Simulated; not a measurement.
Zincblende SnS, relaxed with r2SCAN. Space group F-43m (No. 216), cubic; a = 6.480 Å in the conventional setting, 34.02 Å³ an atom. Sn has 4 S at 2.81 Å; S has 4 Sn at 2.81 Å.

The axes x, y and z are those of this cell:
```
CELL_PARAMETERS angstrom
0.00000 3.24013 3.24013
3.24013 0.00000 3.24013
3.24013 3.24013 0.00000
ATOMIC_POSITIONS crystal
Sn 0.00000 0.00000 0.00000
S 0.25000 0.25000 0.25000
```

Unstrained: HSE06 gives an indirect gap of 0.471 eV, from W to X; the least direct gap is 1.135 eV at X. Meshes: HSE06 6×6×6. Strains are changes of length per length. After each strain the atoms were relaxed again with r2SCAN within the symmetry that the strain leaves, so tilts or polar shifts that break it weren't tested; points keep the names that they have in the unstrained zone. These are computed values for a spin-unpolarised cell that may be hypothetical; none is a measurement.

Q: Apply uniaxial +2.5 % along [111], other directions held. How far does the gap move, against the unstrained cell?

A: HSE06: the gap goes from 0.471 to 0.584 eV (+0.113 eV).

Q: Estimate what isotropic +1.5 % on every length does to the gap.

A: HSE06: the gap goes from 0.471 to 0.642 eV (+0.171 eV).

Spin-orbit coupling is left out, which matters wherever the heavy atoms make up the band edges.

Cost: 3 timed runs behind this (HSE06 single point; inputs of 2 atoms) needed 79 s to 1.8 min of wall time each, on 2 threads (processor not recorded). The program was a development build.
